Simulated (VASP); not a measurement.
Input of a VASP 6.6.1 run:

Contents of INCAR:

```
SYSTEM = HfN
PREC = Accurate ; ENCUT = 520
EDIFF = 1E-6 ; ISMEAR = 0
SIGMA = 0.1 ; LREAL = .False.
LASPH = .True. ; NELM = 80
ALGO = Normal ; ISIF = 2
LWAVE = .False. ; LCHARG = .True.
GGA = PE ; LELF = .True.
LVHAR = .True. ; NBANDS = 14
```

Contents of KPOINTS:

```
Automatic mesh
0
Gamma
  6 6 6
  0 0 0
```

File POSCAR:

```
HfN
1.0
    3.1216498000      0.0000000000      0.0000000000
    0.0000000000      3.1216498000      0.0000000000
    0.0000000000      0.0000000000      3.1216498000
Hf N
1 1
Direct
    0.0000000000      0.0000000000      0.0000000000
    0.5000000000      0.5000000000      0.5000000000
```

Potentials or basis: VASP PAW PBE potentials, release 64 (Hf_pv, N).

Command:

```sh
$ cat potpaw_PBE.64/Hf_pv/POTCAR potpaw_PBE.64/N/POTCAR > POTCAR
$ mpirun -np 1 vasp_std > vasp.out
```

Task: Predict the band gap on the k mesh.

Result: None (metal or under the smearing width).

Task: Estimate the pressure.

Result: -37.5 GPa.

Caveat: the pressure on the cell as given is tens of GPa. Spin-orbit coupling is left out, which matters for the levels of Hf.

Time and hardware: the PBE single point behind this (2 atoms in its input) took 7.3 s on one MPI rank of Intel Xeon Platinum 8559C (Emerald Rapids). The host was shared, so the time is rough.
